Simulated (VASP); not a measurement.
Crystal: NdTe.

```
Nd Te
1.0
     3.77849    0.00000    0.00000
     0.00000    3.77849    0.00000
     0.00000    0.00000    3.77849
Nd Te
1 1
Direct
  0.00000 0.00000 0.00000
  0.50000 0.50000 0.50000
```

The cell comes from a database or a generator and needn't be the stable form of this composition.

Base run:

| Item | Value |
| --- | --- |
| Program | VASP 6.6.1 |
| Functional | LDA |
| Potentials or basis | VASP PAW PBE potentials, release 64 (Nd, Te) |
| Cutoff | 520 eV |
| k mesh | 5 × 5 × 5 |
| Occupations | gaussian, width 0.05 eV |
| Spin | collinear spin, zero start |
| Starting moments | [0.0, 0.0] μB |
| Hubbard terms | Nd f U = 5 eV |

Its results: pressure 3.5 GPa; net moment -3.87 μB per cell; site moments Nd -3.41; Te +0.05 μB.

Q: The run is repeated on the same cell with these changes: spin from collinear spin, zero start to collinear spin, random start; moments at the start from [0.0, 0.0] to [0.38, 0.0]. What comes out?

A: Pressure 0.5 GPa; net moment 3.45 μB per cell; site moments Nd +3.06; Te -0.04 μB.

Caveats: the magnetic or orbital state may not be the lowest; the PAW data sets were made with another functional, which shifts forces and pressure a little.

Run times: of two timed runs behind this (LDA+U single point; inputs of 2 atoms), the shorter needed 73 s of wall time and the longer 2 min, on one MPI rank of AMD EPYC 7571. Launch command: `mpirun -np 1 vasp_std > vasp.out`. The hosts were shared with other jobs, which can slow a run.
